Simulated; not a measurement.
## Structures of RhPb3: which is lowest?

Plane-wave DFT with scalar-relativistic PAW potentials, cutoff 420 eV, Γ-centred meshes chosen by cell and gap, Gaussian smearing with energies taken to zero width. Every cell was relaxed (cell and atoms) in a run of its own, within the symmetry of its start. Functional: PBE.

Relaxed structures (starts from databases or built by putting these elements on another compound's sites):
A. Pm-3m, 4 atoms in the computed cell, a = 4.668 Å; sites (symmetry × multiplicity) Rh m-3m × 1, Pb 4/mm.m × 3; start: built
B. Pm-3n, 8 atoms in the computed cell, a = 5.897 Å; sites (symmetry × multiplicity) Rh m-3. × 2, Pb -4m.2 × 6; start: built

Problem. Rank them by energy. Could pressure change the order?

Solution.
| structure | group | E − E(lowest) (meV/atom) | V (Å³/atom) | gap on mesh (eV) |
| --- | --- | --- | --- | --- |
| B | Pm-3n | 0.0 | 25.63 | 0.00 |
| A | Pm-3m | 5.4 | 25.43 | 0.00 |

B is lowest, 5 meV/atom under A. The two lowest differ in volume by under 3 %, too little for a first-order estimate of what pressure does to that pair (other pairs aren't weighed here); with rigid cells even 3 % in favour of the higher one would need about 1 GPa. Other structures may lie lower than all of these, and vibrations aren't counted.

Spin-orbit coupling is left out, which matters for the bands of heavy elements. For Tl, Pb and Bi spin-orbit coupling shifts energies too.

Timing: of two timed runs behind this (PBE cell relaxation; inputs of 4 to 8 atoms), the shorter took 39 s of wall time and the longer 43 s, on one thread of Intel Xeon Platinum 8375C (Ice Lake). Launch command: `dft run input.yaml --threads 1 --pin off --max-ram 2560MiB --backend cpu --events-out ev --progress --plain --runs-dir out`. The hosts were shared, and the program was a development build.
